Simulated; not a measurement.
Level of theory: DFT PBE, scalar-relativistic, plane waves, PAW. All cells share a 420 eV cutoff and Γ-centred k meshes spaced at most about 0.3 Å⁻¹ (about 0.25 or finer for metals, 2π included). No spin polarisation in the final relaxations.

Temperature and zero-point effects are left out.

Two relaxed structures of Zn2GeN3:

A.

```
Zn Ge N
1.0
     2.87314    0.00000    0.00000
     0.00000    4.49544    2.62888
     0.00000   -4.49544    2.62888
Zn Ge N
2 1 3
Direct
  0.00000 0.41253 0.71478
  0.00000 0.71478 0.41253
  0.50000 0.05367 0.05367
  0.50000 0.41914 0.41914
  0.00000 0.09048 0.80969
  0.00000 0.80969 0.09048
```

B.

```
Zn Ge N
1.0
     2.54073   -4.87169    0.00000
     2.54073    4.87169    0.00000
     0.00000    0.00000    3.05370
Zn Ge N
2 1 3
Direct
  0.00000 0.50000 0.50000
  0.50000 0.00000 0.50000
  0.50000 0.50000 0.00000
  0.31795 0.68205 0.00000
  0.68205 0.31795 0.00000
  0.00000 0.00000 0.50000
```

**Question.** Which is lower in energy, and by how much?

**Answer.** A is lower, by 0.76 eV/atom. A has space group Amm2 (No. 38), 11.3 Å³/atom and no gap on its mesh; B has space group Cmmm (No. 65), 12.6 Å³/atom and no gap. Counting N atoms around Ge and Zn (those within 1.25 times the shortest such distance or 1.15 times the sum of covalent radii), A has Zn 4, Ge 5 and B has Zn 4, Ge 2. The denser one is the lower, and pressure would at first widen the difference. Even the lower one lies +0.27 eV/atom against the reference forms of the elements (uncorrected), so neither is stable at this level. Both come from invented guesses.

In Amm2, Cmmm an odd number of electrons in the primitive cell allows no gap without spin; a larger cell or a magnetic state could open one. Cells relaxed within their symmetry can be saddle points.

The preference for A by 0.76 eV/atom is mainly a matter of bonding. In A every nitrogen is bound to the metals, and germanium has five nitrogen neighbours. In B germanium keeps only two, in a linear arrangement that is unusual for Ge(IV), while the nitrogen at the cell edge has no neighbour at normal bonding distance. That nearly isolated atom probably accounts for much of B's energy penalty and for its looser packing. Because an isolated nitrogen atom has a strong tendency to spin polarise, the non-magnetic treatment may also exaggerate the gap between the structures.

The missing band gap follows from the composition. With Zn(II), Ge(IV) and fully reduced nitride, the cations supply too few electrons to fill the N 2p shell, and neither structure has N–N bonds to make up the shortfall. This suggests holes in nitrogen-derived states, unlike in charge-balanced ZnGeN2, a known semiconductor. The metallic result therefore says nothing against semiconducting behaviour in zinc germanium nitrides generally.

Of two of the runs behind this (PBE cell relaxation; inputs of 6 atoms), the shorter took 81 s of wall time and the longer 84 s, on one thread of Intel Xeon 6975P-C (Granite Rapids). Launch command: `dft run input.yaml --threads 1 --pin off --max-ram 2560MiB --backend cpu --events-out ev --progress --plain --runs-dir out`. The hosts were shared with other jobs. The program was a development build.
